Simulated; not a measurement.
GaF3, a known structure type with other elements, at an estimated volume

```yaml
crystal:
  lattice:
    - [5.21452, 0.00000, 0.00000]
    - [-2.60726, 4.51591, 0.00000]
    - [-2.60726, 1.50530, 4.61908]
  atoms:
    - { symbol: Ga, position: [0.00000, 0.00000, 0.00000] }
    - { symbol: Ga, position: [0.50000, 0.50000, 0.50000] }
    - { symbol: F, position: [0.85840, 0.75000, 0.75000] }
    - { symbol: F, position: [0.25000, 0.35840, 0.75000] }
    - { symbol: F, position: [0.64160, 0.14160, 0.75000] }
    - { symbol: F, position: [0.14160, 0.25000, 0.25000] }
    - { symbol: F, position: [0.75000, 0.64160, 0.25000] }
    - { symbol: F, position: [0.35840, 0.85840, 0.25000] }
```

The numbers come from plane-wave PAW DFT: PBE, no spin polarisation, 420 eV, 6×6×6 Γ-centred k points, fermi-dirac occupations (width 0.1 eV). Nothing was relaxed.

**Charges.** Bader charges in e: Ga +2.14, F -0.71. In the mean Ga gives up most and F takes most.
**Formation energy.** -2.55 eV an atom against the elements' usual phases (free molecules for gases, crystals otherwise, with no correction for O₂ or N₂), so it is bound against them; other compounds may still compete. Relaxing would lower it.
**Band edges.** Within 0.7 eV of the edges, the states project mainly on F p (99 %) below the gap and on Ga s (64 %), F p (17 %) and F s (13 %) above it.
**Stress.** The pressure is -8.9 GPa (compression positive), so with the atoms held at these fractions the cell would first shrink. The principal stresses -9.9, -8.3, -8.3 GPa differ, so its shape would change too.
**Electronic structure.** The gap is 3.82 eV, direct at the points sampled. A semilocal functional usually gives too small a gap.

Origin: a known structure type with other elements, at an estimated volume, so it need not be a known compound.

Run time: the run behind this (8 atoms in its input) took 67 s on one thread (processor not recorded). The program was a development build.
